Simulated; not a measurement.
Level of theory: DFT PBE, scalar-relativistic, plane waves, PAW. Settings: cutoff 420 eV, Γ-centred meshes spaced at most about 0.3 Å⁻¹, and about 0.25 Å⁻¹ or finer for metals (2π included), Gaussian smearing. No spin polarisation.

All energies are static (0 K, no zero-point motion).

Two forms of SrMgTa₃Sb were relaxed alike.

A.

```
Sr Mg Ta Sb
1.0
     4.14924    0.00000    0.00000
     0.00000    4.14924    0.00000
     0.00000    0.00000    9.47588
Sr Mg Ta Sb
1 1 3 1
Direct
  0.50000 0.50000 0.49645
  0.50000 0.50000 0.90116
  0.50000 0.00000 0.14073
  0.00000 0.50000 0.14073
  0.00000 0.00000 0.32710
  0.00000 0.00000 0.89367
```

B.

```
Sr Mg Ta Sb
1.0
     5.68382    0.00000    0.00000
    -2.84191    4.92233    0.00000
     0.00000    0.00000    5.00561
Sr Mg Ta Sb
1 1 3 1
Cartesian
  0.0000 0.0000 0.0000
  2.8419 1.6408 0.0000
  2.8419 0.0189 2.5028
  4.2465 2.4517 2.5028
  1.4374 2.4517 2.5028
  0.0000 3.2816 0.0000
```

Task: Which is lower in energy, and by how much?

Result: B is lower, by 55 meV/atom. A has space group P4mm (No. 99), 27.2 Å³/atom and no gap on its mesh; B has space group P-6m2 (No. 187), 23.3 Å³/atom and no gap. Counting Mg, Sr or Ta atoms around Sb (for each partner element, those within 1.25 times its shortest distance or 1.15 times the sum of covalent radii, where it is the nearest in units of that sum or under 1.3; a plus sign parts groups by distance over the sum of covalent radii), A has Sb 8 and B has Sb 9+3. The denser one is the lower, and pressure would at first widen the difference. Even the lower one lies +0.29 eV/atom against the reference forms of the elements (uncorrected), so neither is stable at this level. In A, Sr has 4 Ta at 3.34 Å, 1 Mg at 3.83 Å, 4 Ta at 3.96 Å and 4 Sr at 4.15 Å; Mg has 4 Sb at 2.93 Å, 4 Ta at 3.08 Å and 1 Sr at 3.83 Å; around Ta on a site of symmetry 2mm lie 2 Ta at 2.72 Å, 4 Ta at 2.93 Å, 2 Mg at 3.08 Å, 2 Sb at 3.13 Å and 2 Sr at 3.96 Å; Sb is surrounded by 4 Mg at 2.93 Å and 4 Ta at 3.13 Å; 1 more site not described. In B, Sr is surrounded by 3 Mg at 3.28 Å, 3 Sb at 3.28 Å and 12 Ta at 3.79 Å; around Mg lie 6 Ta at 2.98 Å, 3 Sb at 3.28 Å and 3 Sr at 3.28 Å; around Ta lie 4 Ta at 2.81–2.87 Å, 2 Mg at 2.98 Å, 2 Sb at 3.00 Å and 4 Sr at 3.79 Å; Sb has 6 Ta at 3.00 Å, 3 Mg at 3.28 Å and 3 Sr at 3.28 Å. Both come from invented guesses. The lowest form computed isn't among them: it has space group P2/m (No. 10), 24.3 Å³/atom and lies 47 meV/atom below the best shown.

Spin–orbit coupling, which can matter for Sb and Ta, is left out. Cells relaxed within their symmetry can be saddle points. Some types were kept out of the candidates beforehand, so the set may lack a known form.
